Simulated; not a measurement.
The base level is DFT PBE, scalar-relativistic, plane waves, PAW. All cells share a 420 eV cutoff and Γ-centred k meshes spaced about 0.3 Å⁻¹ or finer (0.25 for metals, 2π included). No spin polarisation.

Structures of CaAlBrCl3, relaxed with PBE:

A. Space group P4/mmm (No. 123), tetragonal, a = 5.619 Å, c = 5.162 Å. Ca has 2 Cl at 2.58 Å and 4 Cl at 2.81 Å; around Al lie 2 Br at 2.58 Å and 4 Cl at 2.81 Å; around Br lie 2 Al at 2.58 Å; around Cl on a site of symmetry mmm lie 2 Al at 2.81 Å and 2 Ca at 2.81 Å; 1 more site not described.

B. Space group P3m1 (No. 156), trigonal, a = 4.033 Å, c = 13.478 Å. Ca has 6 Cl at 2.74 Å; around Al lie 3 Cl at 2.64 Å and 3 Br at 2.76 Å; Br is surrounded by 3 Al at 2.76 Å; Cl on its first site is surrounded by 3 Ca at 2.74 Å; 2 more sites not described.

With PBE the energies per atom relative to A are: B −53 meV.

Question: Does r2SCAN, as single points on these cells at 500 eV, keep the order?

Answer: The order stays B < A.

```json
{"cell": "A", "group": "P4/mmm", "coarse PBE screen (meV/atom, to 10)": "0", "PBE, fine mesh (meV/atom)": "0", "r2SCAN at the PBE cell (meV/atom)": "0", "r2SCAN pressure (GPa)": "-0.9", "gap PBE (eV)": "0.00", "gap r2SCAN (eV)": "0.00"}
{"cell": "B", "group": "P3m1", "coarse PBE screen (meV/atom, to 10)": "-80", "PBE, fine mesh (meV/atom)": "-53", "r2SCAN at the PBE cell (meV/atom)": "-28", "r2SCAN pressure (GPa)": "-0.7", "gap PBE (eV)": "0.00", "gap r2SCAN (eV)": "0.00"}
```

Energies count from A, gaps are read on the mesh, and pressure is positive in compression.

Weakly bound directions are ill-defined at this level, which has no dispersion term (P3m1), and this can change margins and order among such cells. In P4/mmm, P3m1 an odd number of electrons in the primitive cell allows no gap without spin; a larger cell or a magnetic state could open one. Cells relaxed within their symmetry can be saddle points.

Wall times with 6 atoms in the input, where recorded: PBE cell relaxation (2 runs), 35 to 80 s each; r2SCAN single point (2 runs), 28 to 88 s each. They ran on one thread of Arm Neoverse V1. Launch command: `dft run input.yaml --threads 1 --pin off --max-ram 2560MiB --backend cpu --events-out ev --progress --plain --runs-dir out`. This isn't a like-for-like benchmark. The hosts were shared with other jobs. The program was a development build.
